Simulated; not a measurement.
# Simulated XPS, UPS and emission spectra of CdSe, part 2 of 3

Aim: the valence spectrum of CdSe from He I to hard X-rays, and which orbitals make each feature.

DFT, PBEsol, plane-wave PAW, default files, scalar-relativistic (the session's first sound run).

So far. Step 2 (Self-consistent run, DOS and bands): At this level the gap is 0.58 eV on the path.

The database entry behind the starting cell differs from later determinations by our own check (inner coordinate of an old entry), so it need not match the best structure at ambient conditions.

## Step 3: With spin–orbit coupling

This step: DFT, PBEsol, plane-wave PAW, default files, with spin-orbit coupling.

Spin–orbit coupling splits and shifts levels of heavy atoms, so the bands are solved again with spinors.

Input file input.yaml:

```yaml
crystal:
  lattice:
    - [4.3, 0.0, 0.0]
    - [-2.15, 3.7239092363, 0.0]
    - [0.0, 0.0, 7.02]
  atoms:
    - { symbol: Cd, position: [0.6666666667, 0.3333333333, 0.5] }
    - { symbol: Cd, position: [0.3333333333, 0.6666666667, 0.0] }
    - { symbol: Se, position: [0.6666666667, 0.3333333333, 0.885] }
    - { symbol: Se, position: [0.3333333333, 0.6666666667, 0.385] }
kpoints:
  mp_grid: { grid: [6, 6, 4] }
  band_path:
    path:
      - [[0.0, 0.0, 0.0], [0.5, 0.0, 0.0], [0.333333, 0.333333, 0.0], [0.0, 0.0, 0.0], [0.0, 0.0, 0.5], [0.5, 0.0, 0.5], [0.333333, 0.333333, 0.5], [0.0, 0.0, 0.5]]
      - [[0.5, 0.0, 0.5], [0.5, 0.0, 0.0]]
      - [[0.333333, 0.333333, 0.5], [0.333333, 0.333333, 0.0]]
    npoints: 10
scf:
  occupations: { method: fermi_dirac, width: 0.02 }
  n_extra_bands: 24
hamiltonian:
  xc: pbesol
  pseudopotentials: { kind: paw_fr }
output:
  forces: true
  stress: true
  dos:
    projected: true
    de: 0.05
    e_range: [-28, 12]
    nscf_kmesh: { grid: [12, 12, 6] }
    method: { smearing: { sigma: 0.08, scheme: gaussian } }
  fatbands: true
magnetization:
  noncollinear: true
  spin_orbit: true
```

On the command line:

```console
$ dft run input.yaml --threads 2 --pin off --max-ram 4096MiB --backend cpu --events-out ev --progress --plain --runs-dir out
```

The job ended after 3.9 min (2 threads of Arm Neoverse V2, shared host; peak memory 1.2 GiB; 7.8 min of CPU time).

This step gave:

```yaml
free_energy: -27224.3930 eV
fermi_energy: 7.700 eV
gap_by_band_count: 0.4612 eV
pressure: 0.1221 GPa
share_of_occupied_states_in_no_projected_shell: 0.0108 of the occupied states in the window
dos_at_the_fermi_level: 2.00e-4 states/eV/cell
gap_on_the_path: 0.4610 eV
```

The electronic bands at the labelled points (eV, zero at the Fermi level; v1 is the highest filled band, c1 the lowest empty one):

| point | v4 | v3 | v2 | v1 | c1 | c2 | c3 | c4 |
| --- | --- | --- | --- | --- | --- | --- | --- | --- |
| Γ | -0.24 | -0.24 | -0.24 | -0.24 | 0.22 | 0.22 | 1.66 | 1.66 |
| halfway | -0.92 | -0.90 | -0.70 | -0.68 | 2.17 | 2.18 | 2.98 | 3.01 |
| M | -1.64 | -1.64 | -1.18 | -1.18 | 2.77 | 2.77 | 2.87 | 2.87 |
| halfway | -1.89 | -1.78 | -1.69 | -1.60 | 3.48 | 3.52 | 3.81 | 3.85 |
| K | -2.21 | -2.17 | -2.07 | -2.07 | 3.90 | 3.90 | 4.23 | 4.41 |
| halfway | -1.17 | -1.17 | -0.90 | -0.87 | 2.62 | 2.62 | 3.62 | 3.69 |
| Γ | -0.24 | -0.24 | -0.24 | -0.24 | 0.22 | 0.22 | 1.66 | 1.66 |
| halfway | -0.58 | -0.58 | -0.35 | -0.35 | 1.29 | 1.29 | 1.76 | 1.76 |
| A | -0.62 | -0.62 | -0.62 | -0.62 | 1.88 | 1.88 | 1.88 | 1.88 |
| halfway | -1.27 | -1.27 | -1.27 | -1.27 | 2.93 | 2.93 | 2.96 | 2.96 |
| L | -1.62 | -1.62 | -1.62 | -1.62 | 2.53 | 2.53 | 2.53 | 2.53 |
| halfway | -1.52 | -1.52 | -1.46 | -1.46 | 3.02 | 3.02 | 3.08 | 3.08 |
| H | -1.45 | -1.45 | -1.40 | -1.40 | 3.32 | 3.32 | 3.38 | 3.38 |
| halfway | -1.63 | -1.63 | -1.52 | -1.52 | 3.29 | 3.29 | 3.37 | 3.37 |
| A | -0.62 | -0.62 | -0.62 | -0.62 | 1.88 | 1.88 | 1.88 | 1.88 |
| jump to L | -1.62 | -1.62 | -1.62 | -1.62 | 2.53 | 2.53 | 2.53 | 2.53 |
| halfway | -1.51 | -1.51 | -1.30 | -1.30 | 2.37 | 2.37 | 2.91 | 2.91 |
| M | -1.64 | -1.64 | -1.18 | -1.18 | 2.77 | 2.77 | 2.87 | 2.87 |
| jump to H | -1.45 | -1.45 | -1.40 | -1.40 | 3.32 | 3.32 | 3.38 | 3.38 |
| halfway | -1.83 | -1.82 | -1.77 | -1.77 | 3.79 | 3.90 | 3.94 | 3.94 |
| K | -2.21 | -2.17 | -2.07 | -2.07 | 3.90 | 3.90 | 4.23 | 4.41 |

Of the projections kept (Cd s, Cd d, Se s, Se p, not projected), the largest for each band there; the rest of the weight can lie on other orbitals:

| point | v4 | v3 | v2 | v1 | c1 | c2 | c3 | c4 |
| --- | --- | --- | --- | --- | --- | --- | --- | --- |
| Γ | Se p 0.91 | Se p 0.91 | Se p 0.92 | Se p 0.92 | Cd s 0.71 | Cd s 0.71 | Cd s 0.59 | Cd s 0.59 |
| M | Se p 0.89 | Se p 0.89 | Se p 0.91 | Se p 0.91 | Cd s 0.50 | Cd s 0.50 | not projected 0.46 | not projected 0.46 |
| K | Se p 0.90 | Se p 0.91 | Se p 0.91 | Se p 0.91 | not projected 0.97 | not projected 0.97 | Cd s 0.57 | Cd s 0.56 |
| Γ | Se p 0.91 | Se p 0.91 | Se p 0.92 | Se p 0.92 | Cd s 0.71 | Cd s 0.71 | Cd s 0.59 | Cd s 0.59 |
| A | Se p 0.91 | Se p 0.91 | Se p 0.91 | Se p 0.91 | Cd s 0.54 | Cd s 0.54 | Cd s 0.54 | Cd s 0.54 |
| L | Se p 0.91 | Se p 0.91 | Se p 0.91 | Se p 0.91 | not projected 0.46 | not projected 0.46 | not projected 0.46 | not projected 0.46 |

The DOS has structure finer than the step of the table below, so its rows give means over 1 eV, whole bins alone (the curve runs from -14.6 to 9.47 eV). Peaks (eV: height): total -12.5: 14.6, -8.4: 24.2, -7.7: 28.6, -1.5: 5.57; Cd 4d -8.4: 23.4, -7.7: 27.8; Se 4p -4.4: 3.00, -2.8: 2.22, -2.3: 3.46, -1.5: 5.02; Se 4s -12.5: 12.9; Cd 5s -12.6: 0.818, -4.4: 1.60, 2.6: 1.33, 3.2: 1.49.

* holds the states left over by the projection beside any projected weight of its own. The DOS by E, zero at the Fermi level; means over each step; values in states/eV/cell:

| E (eV) | total | Cd 4d | Se 4p | Se 4s | Cd 5s | Cd 5p* |
| --- | --- | --- | --- | --- | --- | --- |
| -14 | 0 | 0 | 0 | 0 | 0 | 0 |
| -13 | 2.95 | 0.170 | 0.00368 | 2.51 | 0.263 | 0.00158 |
| -12 | 1.05 | 0.0826 | 8.4e-4 | 0.931 | 0.0291 | 6.8e-4 |
| -11 | 0 | 0 | 0 | 0 | 0 | 0 |
| -10 | 0 | 0 | 0 | 0 | 0 | 0 |
| -9 | 1.54 | 1.48 | 0.0591 | 0.00112 | 0.00208 | 0.00104 |
| -8 | 15.9 | 15.3 | 0.452 | 0.0806 | 0.0525 | 0.0131 |
| -7 | 2.52 | 2.35 | 0.0303 | 0.112 | 0.0213 | 0.00435 |
| -6 | 0 | 0 | 0 | 0 | 0 | 0 |
| -5 | 0.699 | 0.0171 | 0.439 | 0.00520 | 0.232 | 0.00573 |
| -4 | 2.53 | 0.100 | 1.56 | 0.0869 | 0.750 | 0.0333 |
| -3 | 1.77 | 0.0793 | 1.43 | 0.0493 | 0.152 | 0.0641 |
| -2 | 3.85 | 0.173 | 3.40 | 0.0251 | 0.0818 | 0.171 |
| -1 | 3.04 | 0.159 | 2.74 | 0.00694 | 0.0201 | 0.112 |
| 0 | 0.117 | 0.00704 | 0.105 | 7.4e-4 | 0.00201 | 0.00224 |
| 1 | 0.0624 | 7.3e-4 | 0.0190 | 0.00929 | 0.0321 | 0.00126 |
| 2 | 0.629 | 0.00244 | 0.156 | 0.0530 | 0.309 | 0.108 |
| 3 | 2.52 | 0.00595 | 0.581 | 0.0918 | 1.05 | 0.790 |
| 4 | 1.43 | 0.00317 | 0.278 | 0.0107 | 0.382 | 0.756 |
| 5 | 3.06 | 0.00627 | 0.272 | 0.00965 | 0.274 | 2.50 |
| 6 | 3.28 | 0.00422 | 0.128 | 0.00318 | 0.0992 | 3.04 |
| 7 | 3.05 | 0.00362 | 0.106 | 0.00340 | 0.102 | 2.83 |
| 8 | 2.11 | 0.00186 | 0.0521 | 0.00106 | 0.0394 | 2.02 |

The two runs compared:

| quantity | this run | base run | difference |
| --- | --- | --- | --- |
| gap on the path (eV) | 0.46100 | 0.577 | -0.116 |
| DOS at the Fermi level (states/eV/cell) | 2.000e-4 | 0 | 2.0e-4 |

One result that differs is the gap on the path, 0.461 eV against 0.577 eV.

## Step 4: With r²SCAN

This step: DFT, r2SCAN, plane-wave PAW, default files, scalar-relativistic.

The run is repeated with r²SCAN on the same cell, to see how much the levels hang on the functional.

Edit input.yaml of step 3 so:

```diff
@@ -20,6 +20,6 @@
   occupations: { method: fermi_dirac, width: 0.02 }
-  n_extra_bands: 24
+  n_extra_bands: 12
 hamiltonian:
-  xc: pbesol
-  pseudopotentials: { kind: paw_fr }
+  xc: r2scan
+  pseudopotentials: { kind: paw }
 output:
@@ -32,6 +32,2 @@
     nscf_kmesh: { grid: [12, 12, 6] }
-    method: { smearing: { sigma: 0.08, scheme: gaussian } }
   fatbands: true
-magnetization:
-  noncollinear: true
-  spin_orbit: true
```

Run time: 60 s. Hardware: 2 threads; peak memory 0.71 GiB.

Numbers from this step:

* free energy: -27495.6377 eV
* Fermi energy: 7.789 eV
* pressure: 1.571 GPa
* gap on the k-mesh: 1.197 eV
* zero of energy: valence-band maximum
* share of occupied states in no projected shell: 0.0095 of the occupied states in the window
* gap on the path: 1.197 eV
* least direct gap on the path: 1.197 eV
* valence top on path: 0 eV

Electronic bands along the path, in eV, zero at the valence-band maximum; v1 is the highest filled band, c1 the lowest empty one:

| point | v4 | v3 | v2 | v1 | c1 | c2 | c3 | c4 |
| --- | --- | --- | --- | --- | --- | --- | --- | --- |
| Γ | -0.72 | -0.01 | 0.00 | 0.00 | 1.20 | 2.60 | 6.41 | 6.41 |
| halfway | -2.12 | -1.36 | -0.45 | -0.43 | 3.07 | 3.89 | 5.61 | 6.36 |
| M | -2.59 | -1.88 | -1.25 | -0.84 | 3.69 | 3.70 | 5.13 | 6.66 |
| halfway | -2.68 | -2.17 | -1.42 | -1.33 | 4.41 | 4.67 | 4.97 | 6.62 |
| K | -3.12 | -1.81 | -1.81 | -1.81 | 4.66 | 5.29 | 5.29 | 7.41 |
| halfway | -2.51 | -1.70 | -0.76 | -0.57 | 3.53 | 4.55 | 5.54 | 5.88 |
| Γ | -0.72 | -0.01 | 0.00 | 0.00 | 1.20 | 2.60 | 6.41 | 6.41 |
| halfway | -0.62 | -0.62 | -0.11 | -0.11 | 2.15 | 2.71 | 6.21 | 6.49 |
| A | -0.37 | -0.37 | -0.37 | -0.37 | 2.81 | 2.81 | 6.28 | 6.28 |
| halfway | -1.35 | -1.35 | -0.92 | -0.92 | 3.85 | 3.85 | 5.41 | 5.41 |
| L | -1.40 | -1.40 | -1.30 | -1.30 | 3.40 | 3.40 | 5.22 | 5.22 |
| halfway | -2.05 | -2.05 | -1.14 | -1.14 | 3.95 | 3.95 | 5.68 | 5.68 |
| H | -2.53 | -2.53 | -1.07 | -1.07 | 4.29 | 4.29 | 6.22 | 6.22 |
| halfway | -1.39 | -1.39 | -1.22 | -1.22 | 4.23 | 4.23 | 5.41 | 5.41 |
| A | -0.37 | -0.37 | -0.37 | -0.37 | 2.81 | 2.81 | 6.28 | 6.28 |
| jump to L | -1.40 | -1.40 | -1.30 | -1.30 | 3.40 | 3.40 | 5.22 | 5.22 |
| halfway | -2.11 | -1.75 | -1.07 | -1.01 | 3.27 | 3.76 | 5.57 | 5.65 |
| M | -2.59 | -1.88 | -1.25 | -0.84 | 3.69 | 3.70 | 5.13 | 6.66 |
| jump to H | -2.53 | -2.53 | -1.07 | -1.07 | 4.29 | 4.29 | 6.22 | 6.22 |
| halfway | -2.95 | -2.04 | -1.44 | -1.44 | 4.81 | 4.81 | 5.12 | 6.91 |
| K | -3.12 | -1.81 | -1.81 | -1.81 | 4.66 | 5.29 | 5.29 | 7.41 |

Of the projections kept (Cd s, Cd d, Se s, Se p, not projected), the largest for each band there; the rest of the weight can lie on other orbitals:

| point | v4 | v3 | v2 | v1 | c1 | c2 | c3 | c4 |
| --- | --- | --- | --- | --- | --- | --- | --- | --- |
| Γ | Se p 0.91 | Se p 0.93 | Se p 0.92 | Se p 0.92 | Cd s 0.73 | Cd s 0.60 | not projected 0.99 | not projected 0.99 |
| M | Se p 0.91 | Se p 0.94 | Se p 0.90 | Se p 0.92 | not projected 0.53 | Cd s 0.56 | not projected 0.94 | not projected 0.56 |
| K | Se p 0.95 | Se p 0.92 | Se p 0.92 | Se p 0.91 | not projected 0.98 | Cd s 0.58 | Cd s 0.58 | not projected 0.99 |
| Γ | Se p 0.91 | Se p 0.93 | Se p 0.92 | Se p 0.92 | Cd s 0.73 | Cd s 0.60 | not projected 0.99 | not projected 0.99 |
| A | Se p 0.91 | Se p 0.91 | Se p 0.91 | Se p 0.91 | Cd s 0.57 | Cd s 0.57 | not projected 0.88 | not projected 0.88 |
| L | Se p 0.92 | Se p 0.92 | Se p 0.91 | Se p 0.91 | not projected 0.46 | not projected 0.46 | not projected 0.78 | not projected 0.78 |

This run's widths, added to any smearing of the DOS itself: Gaussian 0.15 eV, Lorentzian 0.05 eV plus 0.05 an eV of depth. Table of intensity by binding energy, zero at the valence-band maximum; values in % of the maximum within 13 eV:

| binding energy (eV) | 100 eV | 900 eV | 1486.7 eV | 9251.7 eV |
| --- | --- | --- | --- | --- |
| -1.0 | 0.161 | 0.144 | 0.155 | 0.297 |
| -0.5 | 0.215 | 0.190 | 0.208 | 0.419 |
| 0.0 | 0.713 | 0.602 | 0.694 | 1.59 |
| 0.5 | 3.75 | 3.09 | 3.66 | 8.87 |
| 1.0 | 8.49 | 6.93 | 8.27 | 20.7 |
| 1.5 | 6.24 | 5.05 | 6.04 | 15.6 |
| 2.0 | 5.34 | 4.28 | 5.14 | 13.8 |
| 2.5 | 3.87 | 3.06 | 3.66 | 10.5 |
| 3.0 | 2.40 | 1.84 | 2.18 | 7.18 |
| 3.5 | 3.55 | 2.64 | 3.17 | 11.7 |
| 4.0 | 5.57 | 4.08 | 4.98 | 19.6 |
| 4.5 | 1.47 | 1.23 | 1.37 | 3.73 |
| 5.0 | 1.13 | 1.05 | 1.10 | 1.78 |
| 5.5 | 1.46 | 1.41 | 1.44 | 1.87 |
| 6.0 | 2.27 | 2.23 | 2.25 | 2.64 |
| 6.5 | 4.30 | 4.24 | 4.26 | 4.75 |
| 7.0 | 12.1 | 12.0 | 12.0 | 13.3 |
| 7.5 | 51.5 | 51.1 | 51.2 | 54.7 |
| 8.0 | 93.4 | 93.4 | 93.4 | 93.4 |
| 8.5 | 21.0 | 20.9 | 20.9 | 21.4 |
| 9.0 | 6.16 | 6.08 | 6.11 | 6.71 |
| 9.5 | 3.00 | 2.90 | 2.93 | 3.71 |
| 10.0 | 1.88 | 1.75 | 1.79 | 2.86 |
| 10.5 | 1.44 | 1.24 | 1.30 | 2.89 |
| 11.0 | 1.38 | 1.04 | 1.14 | 3.82 |
| 11.5 | 1.82 | 1.14 | 1.35 | 6.75 |
| 12.0 | 4.02 | 2.09 | 2.68 | 18.0 |
| 12.5 | 12.4 | 5.89 | 7.89 | 59.2 |
| 13.0 | 7.06 | 3.35 | 4.49 | 33.9 |
| 13.5 | 2.22 | 1.13 | 1.47 | 10.1 |
| 14.0 | 1.05 | 0.583 | 0.726 | 4.40 |

Spectra as before, but with a recipe of its own (widths, and in some runs the light), which changes peak heights and what is resolved: Gaussian 0.15 eV, Lorentzian 0.05 eV plus 0.05 times the binding energy, unpolarised light, analyser at 60°, Fermi edge at 300 K; some photon energies differ too.

The two runs compared:

| quantity | this run | base run | difference |
| --- | --- | --- | --- |
| gap on the path (eV) | 1.1967 | 0.577 | 0.620 |

The two runs differ clearly in the gap on the path: 1.20 eV against 0.577 eV.

At this level the gap is 1.20 eV on the path.

## Step 5: With RPBE

This step: DFT, RPBE, plane-wave PAW, default files, scalar-relativistic.

The run is repeated with RPBE on the same cell, to see how much the levels hang on the functional.

Edit input.yaml of step 4 so:

```diff
@@ -22,3 +22,3 @@
 hamiltonian:
-  xc: r2scan
+  xc: rpbe
   pseudopotentials: { kind: paw }
```

The job ended after 32 s (2 threads; peak memory 0.52 GiB).

This step gave:

```
free energy                                    : -27478.1223 eV
Fermi energy                                   : 8.049 eV
pressure                                       : 5.001 GPa
gap on the k-mesh                              : 0.8768 eV
share of occupied states in no projected shell : 0.01 of the occupied states in the window
gap on the path                                : 0.8768 eV
least direct gap on the path                   : 0.8768 eV
```

The electronic bands at the labelled points (eV, zero at the valence-band maximum; v1 is the highest filled band, c1 the lowest empty one):

| point | v4 | v3 | v2 | v1 | c1 | c2 | c3 | c4 |
| --- | --- | --- | --- | --- | --- | --- | --- | --- |
| Γ | -0.71 | -0.01 | 0.00 | 0.00 | 0.88 | 2.25 | 5.97 | 5.97 |
| halfway | -2.12 | -1.33 | -0.44 | -0.42 | 2.74 | 3.56 | 5.34 | 6.01 |
| M | -2.52 | -1.83 | -1.21 | -0.82 | 3.34 | 3.45 | 4.96 | 6.27 |
| halfway | -2.60 | -2.11 | -1.38 | -1.30 | 4.04 | 4.36 | 4.84 | 6.28 |
| K | -3.01 | -1.76 | -1.76 | -1.75 | 4.57 | 4.86 | 4.86 | 7.17 |
| halfway | -2.44 | -1.67 | -0.74 | -0.55 | 3.17 | 4.17 | 5.31 | 5.67 |
| Γ | -0.71 | -0.01 | 0.00 | 0.00 | 0.88 | 2.25 | 5.97 | 5.97 |
| halfway | -0.61 | -0.61 | -0.11 | -0.11 | 1.85 | 2.35 | 5.80 | 6.05 |
| A | -0.37 | -0.37 | -0.37 | -0.37 | 2.47 | 2.47 | 5.96 | 5.96 |
| halfway | -1.32 | -1.32 | -0.90 | -0.90 | 3.52 | 3.52 | 5.09 | 5.09 |
| L | -1.36 | -1.36 | -1.27 | -1.27 | 3.14 | 3.14 | 4.90 | 4.90 |
| halfway | -1.99 | -1.99 | -1.11 | -1.11 | 3.63 | 3.63 | 5.36 | 5.36 |
| H | -2.44 | -2.44 | -1.05 | -1.05 | 3.91 | 3.91 | 6.10 | 6.10 |
| halfway | -1.35 | -1.35 | -1.19 | -1.19 | 3.88 | 3.88 | 5.10 | 5.10 |
| A | -0.37 | -0.37 | -0.37 | -0.37 | 2.47 | 2.47 | 5.96 | 5.96 |
| jump to L | -1.36 | -1.36 | -1.27 | -1.27 | 3.14 | 3.14 | 4.90 | 4.90 |
| halfway | -2.06 | -1.70 | -1.04 | -0.99 | 2.97 | 3.50 | 5.26 | 5.31 |
| M | -2.52 | -1.83 | -1.21 | -0.82 | 3.34 | 3.45 | 4.96 | 6.27 |
| jump to H | -2.44 | -2.44 | -1.05 | -1.05 | 3.91 | 3.91 | 6.10 | 6.10 |
| halfway | -2.85 | -1.97 | -1.40 | -1.40 | 4.41 | 4.41 | 5.02 | 6.50 |
| K | -3.01 | -1.76 | -1.76 | -1.75 | 4.57 | 4.86 | 4.86 | 7.17 |

Of the projections kept (Cd s, Cd d, Se s, Se p, not projected), the largest for each band there; the rest of the weight can lie on other orbitals:

| point | v4 | v3 | v2 | v1 | c1 | c2 | c3 | c4 |
| --- | --- | --- | --- | --- | --- | --- | --- | --- |
| Γ | Se p 0.91 | Se p 0.92 | Se p 0.92 | Se p 0.92 | Cd s 0.73 | Cd s 0.59 | not projected 0.99 | not projected 0.99 |
| M | Se p 0.91 | Se p 0.94 | Se p 0.90 | Se p 0.92 | Cd s 0.55 | not projected 0.49 | not projected 0.93 | not projected 0.59 |
| K | Se p 0.95 | Se p 0.91 | Se p 0.91 | Se p 0.90 | not projected 0.97 | Cd s 0.57 | Cd s 0.57 | not projected 0.97 |
| Γ | Se p 0.91 | Se p 0.92 | Se p 0.92 | Se p 0.92 | Cd s 0.73 | Cd s 0.59 | not projected 0.99 | not projected 0.99 |
| A | Se p 0.91 | Se p 0.91 | Se p 0.91 | Se p 0.91 | Cd s 0.55 | Cd s 0.55 | not projected 0.86 | not projected 0.86 |
| L | Se p 0.92 | Se p 0.92 | Se p 0.91 | Se p 0.91 | not projected 0.43 | not projected 0.43 | not projected 0.79 | not projected 0.79 |

This run's widths, added to any smearing of the DOS itself: Gaussian 0.6 eV, Lorentzian 0.05 eV plus 0.05 an eV of depth. Intensity against binding energy, zero at the valence-band maximum; values in % of the maximum within 13 eV:

| binding energy (eV) | 40.8 eV | 60 eV | 1486.7 eV | 8047.8 eV |
| --- | --- | --- | --- | --- |
| -1.0 | 0.140 | 0.137 | 0.198 | 0.346 |
| -0.5 | 0.184 | 0.175 | 0.307 | 0.579 |
| 0.0 | 0.538 | 0.467 | 1.40 | 3.00 |
| 0.5 | 1.62 | 1.34 | 4.98 | 11.1 |
| 1.0 | 2.72 | 2.20 | 8.96 | 20.5 |
| 1.5 | 2.33 | 1.89 | 7.82 | 18.4 |
| 2.0 | 1.80 | 1.47 | 5.97 | 14.5 |
| 2.5 | 1.32 | 1.13 | 4.07 | 10.5 |
| 3.0 | 1.12 | 1.02 | 2.98 | 8.58 |
| 3.5 | 1.47 | 1.33 | 4.28 | 13.6 |
| 4.0 | 1.62 | 1.45 | 4.85 | 15.7 |
| 4.5 | 1.20 | 1.15 | 2.15 | 5.38 |
| 5.0 | 1.40 | 1.39 | 1.60 | 2.32 |
| 5.5 | 2.13 | 2.12 | 2.23 | 2.66 |
| 6.0 | 3.84 | 3.84 | 3.92 | 4.33 |
| 6.5 | 9.80 | 9.81 | 9.92 | 10.6 |
| 7.0 | 37.9 | 37.9 | 38.1 | 40.1 |
| 7.5 | 94.4 | 94.4 | 94.4 | 95.0 |
| 8.0 | 67.3 | 67.3 | 67.4 | 67.2 |
| 8.5 | 16.8 | 16.8 | 16.9 | 17.2 |
| 9.0 | 5.40 | 5.40 | 5.51 | 6.15 |
| 9.5 | 2.72 | 2.72 | 2.86 | 3.78 |
| 10.0 | 1.68 | 1.69 | 1.90 | 3.28 |
| 10.5 | 1.18 | 1.20 | 1.55 | 3.92 |
| 11.0 | 0.978 | 1.02 | 1.76 | 6.77 |
| 11.5 | 1.18 | 1.30 | 3.50 | 18.5 |
| 12.0 | 1.91 | 2.23 | 7.79 | 45.8 |
| 12.5 | 1.47 | 1.73 | 6.24 | 37.1 |
| 13.0 | 0.664 | 0.751 | 2.27 | 12.7 |
| 13.5 | 0.392 | 0.424 | 0.992 | 4.86 |
| 14.0 | - | - | - | - |

Spectra as before, but with a recipe of its own (widths, and in some runs the light), which changes peak heights and what is resolved: Gaussian 0.6 eV, Lorentzian 0.05 eV plus 0.05 times the binding energy, unpolarised light, analyser at 54.7°, Fermi edge at 77 K; some photon energies differ too.

Side by side:

| quantity | this run | base run | difference |
| --- | --- | --- | --- |
| gap on the path (eV) | 0.8768 | 0.577 | 0.300 |

One result that differs is the gap on the path, 0.877 eV against 0.577 eV.

At this level the gap is 0.88 eV on the path.

(Continued in part 3 of 3.)

[Logs are printed without paths, hosts, clocks, repeated set-up lines and the standing remarks that a program may print on its own settings, such as how far it seeks lower states.]

[Hosts, paths, dates, database ids (printed as entryN), source tags and the programs' standing remarks are cut or masked in the printed files.]

[Maps of the electrostatic potential energy from the program leave out the sawtooth potential of an applied field or a dipole correction, so their vacuum need not be flat; work functions include it.]

[Peak lists hold at most the 14 tallest peaks of each spectrum; further lines can be left out.]
